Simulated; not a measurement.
# Li2Se at fixed geometry

The system is Li2Se, derived from a known structure by a point defect. Wanted, at the geometry given: its forces, its levels, and how its atoms share the electrons.

Computed, not measured: unnamed code, DFT, PBE, no spin polarisation, plane waves, PAW.

### Step 1. Geometry

Cell: a = 4.021 Å, b = 4.206 Å, c = 6.004 Å, α = 89.25°, β = 91.41°, γ = 92.38°. Nearest neighbours (Å): Li1: 2 Se at 2.23 to 2.66, 6 Li at 2.31 to 2.73; Se2: 6 Li at 2.50 to 2.75, 2 Se at 2.59; Li3: 2 Li at 2.36 to 2.71, 4 Se at 2.52 to 2.66; Li4: 3 Li at 2.31 to 2.73, 2 Se at 2.54 to 2.75; Li5: 2 Se at 2.50 to 2.62, 3 Li at 2.55 to 2.70; Se6: 4 Li at 2.23 to 2.66, 2 Se at 2.59.

Coordinates:

```xyz
6
Lattice="-2.9028 -0.0506 2.7821 3.0338 0.0273 2.9131 0.0779 6.0032 -0.0234" Properties=species:S:1:pos:R:3 pbc="T T T"
Li   -0.0568    0.0797    0.1790
Se    0.0840    2.9609    2.6929
Li   -1.0703    1.4194    4.3233
Li    1.7317    4.5805    4.1867
Li    1.5758    4.5607    1.4882
Se    1.5798    1.4604    4.1862
```

The cell carries a charge of +2 e on a uniform background.

The run starts from a saved solution of this cell (checkpoint.read), perhaps found on another mesh.

### Step 2. The run

Input file input.yaml:

```yaml
crystal:
  lattice:
    - [-2.902752, -0.050617, 2.782094]
    - [3.033763, 0.027257, 2.913105]
    - [0.077874, 6.003192, -0.02336]
  atoms:
    - { symbol: Li, position: [0.04217, 0.021288, 0.013543] }
    - { symbol: Se, position: [0.47776, 0.472107, 0.495101] }
    - { symbol: Li, position: [0.965063, 0.564382, 0.242009] }
    - { symbol: Li, position: [0.466612, 0.997686, 0.762414] }
    - { symbol: Li, position: [0.008878, 0.508471, 0.757476] }
    - { symbol: Se, position: [0.483549, 0.977185, 0.242911] }
kpoints:
  mp_grid: { grid: [5, 4, 3], shift: [0.0, 0.0, 0.5] }
magnetization:
  spin_polarized: false
scf:
  occupations: { method: gaussian, width: 0.0201 }
  lower_state_search: "off"
  max_iter: 200
hamiltonian:
  pseudopotentials: { kind: paw }
  xc: pbe
total_charge: 2
basis:
  ecutwfc: 420
  fft_grid_basis: typed
output:
  forces: true
  stress: true
  eigenvalues: true
  populations: true
  elf: true
  write_potential: true
  volumetric_format: npy
  dos:
    e_range: [-12, 8]
    de: 0.05
    projected: { site_lists: { Li: [Li], Se: [Se] } }
checkpoint:
  read: saved_state
```

Started as:

```
$ dft run input.yaml --threads 2 --pin off --max-ram 2560MiB --backend cpu --events-out ev --progress --plain --runs-dir out
```

The log of the run:

```text
Warning: checkpoint.read: basis.xc_grid differs: saved 1, current 2 (points along each axis for each point of the dense box; where the key is left out runs that use forces, runs that use the stress, dielectric runs by a finite field, finite-displacement phonons, runs of phonons.displacement_patterns under a GGA or a meta-GGA, phonons by method: dfpt, dielectric runs by the response, runs on support functions, runs on PAW files under a meta-GGA or a hybrid on one, runs at kind: all_electron or under a hybrid on a GGA, runs under a text's formulas of a gradient, and runs on PAW files that evaluate rPW86 or Becke's exchange or LYP's correlation can take a finer level, which can go by the root key accuracy; a number is taken as typed: the saved number, typed, holds this deck to the state's level, where the deck is accepted there); the SCF iterates at this deck's level from the saved density; a trajectory continued from that state goes on on another energy surface; basis.xc_grid: 1, typed and accepted, keeps it on the saved one
Warning: RAYON_NUM_THREADS=2 ignored (pool sized by the plan → 2); use --threads N
Engine: dft, aarch64-unknown-linux-gnu
Pseudopotentials: kind: paw
Pseudopotential: Li, paw, valence charge 3, recommended cutoff 420 eV (normal), Li.paw
Pseudopotential: Se, paw, valence charge 16, recommended cutoff 420 eV (normal), Se.paw
Functional definition: PBE
  parameter kappa = 0.804
  parameter beta = 0.06672455060314922
  exchange = pbe_x(kappa = kappa, mu = beta*pi^2/3)
  correlation = pbe_c(beta = beta)
Crystal: 6 atoms, lattice volume = 101.412 Å³
Basis set: ecut = 420 eV, 1967 PW (Γ), exchange–correlation on 54×60×90 points (8 copies of the dense FFT grid, shifted against one another)
Bands: 27, of which v1, the nominal top of the filled ones, is band 21 counted from 1 (20 counted from 0)
Symmetry: 1 space group operations
Space group: P1 (ITA 1), of the structure as read, at distance tolerance 4.7e-5 Å
k-points: 31 of 60 (time reversal used)
Non-local potential: Li, projectors of the file, l = 0: 3, l = 1: 2, l = 2: 1
Non-local potential: Se, projectors of the file, l = 0: 2, l = 1: 2, l = 2: 3, l = 3: 1
PAW form: soft (Blöchl's): semilocal exchange-correlation on the pseudo side does not see the compensation charge
PAW one-centre angular grid: Li, 110 points (default); XC on 64 Gauss nodes
PAW one-centre angular grid: Se, 590 points (default); XC on 64 Gauss nodes
Initial density: read from a saved state, or passed on in memory by an earlier SCF of this step, an earlier step, the calling program or the single point that the run made first
Initial wavefunctions: pseudopotential atomic-orbital guess
Functional: x = pbe(κ = 0.804, μ = 0.2195149727645171), c = pbe(β = 0.06672455060314922)
iter 1 solved again at ethr=1.29e-5 eV; its pass at ethr=3.10e-3 eV (dr2=5.41e-3 eV) is discarded
SCF iter   1: F=—  HF=-11769.592083 eV  |F-HF|=—  |Δ(HF+E_count)|=         —  Δρ=5.25e-3  dr2=5.31e-3  ethr=1.29e-5  ⟨swp⟩=2.1  Hψ=4870  notcnv=0
preconditioner: auto → LDOS  [metal: Δε(μ)=0.024 eV  Ē_g=8.050 eV  σ=0.020 eV  W_gap=0.47  n_scr=22 (ndim 8)  ℏωp=13.0 eV  f_vac=0.043  D(μ)=3.03/eV (n_scr^D=20)  β→1.0]
SCF iter   2: F=—  HF=-11769.693415 eV  |F-HF|=—  |Δ(HF+E_count)|=   1.01e-1  Δρ=8.10e-4  dr2=1.84e-3  ethr=1.26e-5  ⟨swp⟩=2.4  Hψ=1254  notcnv=0
SCF iter   3: F=—  HF=-11769.693119 eV  |F-HF|=—  |Δ(HF+E_count)|=   2.96e-4  Δρ=3.09e-4  dr2=1.53e-4  ethr=4.39e-6  ⟨swp⟩=2.0  Hψ=1178  notcnv=0
SCF iter   4: F=—  HF=-11769.693227 eV  |F-HF|=—  |Δ(HF+E_count)|=   1.09e-4  Δρ=1.71e-4  dr2=7.47e-5  ethr=3.65e-7  ⟨swp⟩=2.0  Hψ=1032  notcnv=0
SCF iter   5: F=—  HF=-11769.693241 eV  |F-HF|=—  |Δ(HF+E_count)|=   1.37e-5  Δρ=5.35e-5  dr2=7.20e-6  ethr=1.78e-7  ⟨swp⟩=2.0  Hψ=978  notcnv=0
SCF iter   6: F=—  HF=-11769.693242 eV  |F-HF|=—  |Δ(HF+E_count)|=   9.50e-7  Δρ=1.86e-5  dr2=6.48e-7  ethr=1.71e-8  ⟨swp⟩=2.0  Hψ=993  notcnv=0
SCF iter   7: F=—  HF=-11769.693242 eV  |F-HF|=—  |Δ(HF+E_count)|=   9.04e-8  Δρ=8.36e-6  dr2=1.69e-7  ethr=1.54e-9  ⟨swp⟩=2.0  Hψ=1415  notcnv=0
SCF iter   8: F=-11769.693242 eV  HF=-11769.693242 eV  |F-HF|=9.13e-9  |Δ(HF+E_count)|=   9.61e-9  Δρ=2.85e-6  dr2=2.34e-8  ethr=2.38e-10  ⟨swp⟩=8.0  Hψ=5075  notcnv=0
SCF 1 converged in 8 iterations: F = -11769.693242 eV  dr2 = 2.34e-8
SCF converged after 8 iterations
Free energy (F): -11769.693242 eV
Harris-Foulkes:  -11769.693242 eV  (|F-HF|=9.13e-9)
Internal energy: -11769.692339 eV  (E = F + TS)
E sigma→0 (E₀):  -11769.692791 eV
Entropy (-TS):   -0.000903 eV (-0.151 meV/atom)
Fermi energy:    5.375944 eV
--- Per-component energies (eV) ---
  E_band       = -1177.290447
  E_kinetic    = 308.631109
  E_local      = -6466.584782  (includes V_loc(G=0)·N_el)
  E_nonlocal   = -1321.494106
  E_hartree    = 3076.352027
  E_xc         = -236.450753
  E_vxc        = -232.360904  (∫ρ·V_xc dr)
  E_paw        = -3909.258448  (= ΣΔE_a)
  E_vpaw       = 381.816607  (= ΣTr[D̂ρ^β])
  E_aug_tail   = -0.001117  (compensation charges beyond the density's cutoff)
  E_ewald      = -3220.886268
  E_smearing   = -0.000903  (= −TS)
  E_closure    = -0.000000  (closes the sum)
  E_deformation_potential = 26.028385  (in the stress; not in F)
  Σ components = -11769.693242   (vs F -11769.693242, Δ=0.00e0)
--- Forces (eV/Å), atoms counted from 1 ---
  atom   1  Li     1.27245500     0.38444034    -0.69251341
  atom   2  Se    -0.14892290     0.43409952     0.02805858
  atom   3  Li    -0.16288628     0.83486169    -0.26348206
  atom   4  Li    -0.56245662    -0.52086284     0.34101404
  atom   5  Li     0.25754010    -0.87091500    -0.30781778
  atom   6  Se    -0.65571007    -0.26192141     0.89471458
  max |Σ_I F_I| component: 2.98e-4 eV/Å
--- Stress (GPa, compression-positive) ---
       23.112689      -1.640919       0.884846
       -1.640920      16.179587      -1.050533
        0.884848      -1.050535      21.991365
  P = ⅓ Tr σ = 20.4279 GPa (204.279 kbar)
--- Band table (eV; the first three rows and the last of 31) ---
  k-point 0: bands = ["-42.5968", "-42.5883", "-42.4519", "-42.4223", "-42.4163", "-42.3629", "-42.3358", "-42.2717", "-42.2090", "-42.1749", "-40.8525", "-40.7665", "-40.6661", "-40.1405", "-9.0513", "-5.8461", "0.9495", "1.9120", "2.4808", "3.5650", "5.0199", "5.8218", "6.3303", "8.8882", "9.3213", "9.6154", "10.4213"]
  k-point 1: bands = ["-42.5968", "-42.5883", "-42.4519", "-42.4223", "-42.4163", "-42.3629", "-42.3358", "-42.2717", "-42.2090", "-42.1749", "-40.8524", "-40.7665", "-40.6661", "-40.1405", "-9.0427", "-5.8842", "0.9954", "2.4729", "2.6717", "2.8286", "4.8131", "5.4234", "6.8073", "8.3408", "10.0952", "10.4921", "10.6614"]
  k-point 2: bands = ["-42.5971", "-42.5876", "-42.4519", "-42.4220", "-42.4175", "-42.3630", "-42.3353", "-42.2717", "-42.2089", "-42.1749", "-40.8511", "-40.7663", "-40.6672", "-40.1408", "-8.6706", "-6.4071", "0.3723", "1.7293", "2.8264", "4.2460", "4.7000", "5.3606", "7.2970", "8.2734", "9.3481", "10.3279", "10.8112"]
  k-point 30: bands = ["-42.5970", "-42.5876", "-42.4520", "-42.4219", "-42.4175", "-42.3635", "-42.3349", "-42.2717", "-42.2094", "-42.1746", "-40.8443", "-40.7721", "-40.6670", "-40.1403", "-8.5426", "-6.2585", "0.5530", "1.3396", "1.7923", "3.1784", "5.0079", "5.6856", "6.4540", "7.7299", "9.7230", "10.4735", "11.0066"]
--- Löwdin populations: 6 sites ---
  site symbol       q [e]
     0     Li      2.3661
     1     Se     16.2086
     2     Li      2.2813
     3     Li      2.3995
     4     Li      2.3688
     5     Se     16.1237
  spilling = 0.006001 (of n_electrons = 42.000000)
```

It took 13 s on 2 threads of Arm Neoverse N1, shared host; peak memory 0.38 GiB.

### Step 3. Forces

Sizes of the largest forces and where they point against the nearest neighbour:

```
atom  force (eV/Å)  nearest  distance (Å)     direction
 Li1         1.499      Se6          2.23  away from it
 Se6         1.140      Li1          2.23  away from it
 Li5         0.959      Se2          2.50        across
 Li3         0.890      Li1          2.36  away from it
 Li4         0.839      Li1          2.31  away from it
 Se2         0.460      Li5          2.50        across
```

### Step 4. Total and projected density of states

Counts of states in windows (eV from the Fermi level; tetrahedra), total and projected:

| from | to | total | Li s | Se p |
| --- | --- | --- | --- | --- |
| -6.0 | -5.0 | 0.03 | 0.00 | 0.03 |
| -5.0 | -4.0 | 2.96 | 0.22 | 2.69 |
| -4.0 | -3.0 | 2.15 | 0.18 | 1.91 |
| -3.0 | -2.0 | 1.62 | 0.15 | 1.42 |
| -2.0 | -1.0 | 1.52 | 0.20 | 1.20 |
| -1.0 | 0.0 | 1.71 | 0.38 | 1.09 |
| 0.0 | 1.0 | 2.13 | 0.39 | 1.45 |
| 1.0 | 2.0 | 1.78 | 0.83 | 0.57 |
| 2.0 | 3.0 | 1.29 | 0.53 | 0.34 |
| 3.0 | 4.0 | 0.86 | 0.34 | 0.13 |

### Step 5. How the electrons are shared

Gathered by element (positive charge: electrons given up): Löwdin charges also hold the electrons that the projection spills.

```
element  atoms  Löwdin charge (e)
     Li      4     +0.60 to +0.72
     Se      2     -0.21 to -0.12
```

The Löwdin projection spills 0.6 % of the electrons and depends on the orbitals chosen; where it disagrees with Bader's partition, neither is an observable.

### Step 6. Real-space fields

Maps in the plane spanned by a and c at height 0.021 along b (axes of the input's cell), one cell: a runs left to right (12 points from zero), c bottom to top (18 points), 91° apart. Near the nuclei they are pseudo-fields.

Valence density. Ten steps from '0' (0.01 e/Å³) to '9' (28.00 e/Å³), finer at the low end (step k begins (100^(k/10) - 1)/99 of the way up):
```
440000000001
000000000000
000003410000
000026730000
000015620000
000001100000
000000000000
000000000000
000000000000
000001110000
000112221000
000124542100
001248973100
001248973210
001235642100
111122321100
662111111002
773000000003
```

ELF. Ten even steps from '0' (0.01) to '9' (1.00):
```
980033234201
000000000200
000006710010
220049980012
110029950011
000001100000
000000000000
000000000000
000012221000
000245554200
003567777530
016777678751
037884268872
038884158872
017886578871
000788778830
991277777602
993066666306
```

Atoms within 0.2 Å of the plane, in fractions of a and c: Li at (0.04, 0.01), Li at (0.47, 0.76), Se at (0.48, 0.24).

Scans along the contacts give these minima of the density:

```csv
contact,length (Å),minimum at (fraction),density (e/Å³),ELF
Li1–Se6,2.232,deep in a PAW sphere,–,–
Li1–Li4,2.311,0.55,0.048,0.06
Se2–Se6,2.591,0.50,0.409,0.51
```

### Step 7. Outcome

```
                                                 quantity                value
                                            largest force    1.499 eV/Å on Li1
                                                character                metal
density of states, mean within 0.25 eV of the Fermi level  2.1 per eV per cell
```

What this shows: It is a metal; within 0.25 eV of the Fermi level the density of states averages 2.1 per eV per cell, mostly Se p (67 %) and Li s (19 %). With forces up to 1.50 eV/Å (on Li1), a relaxation would move the atoms.

Caveats: the k mesh is coarse for a cell without a gap; charged cell with a uniform background.
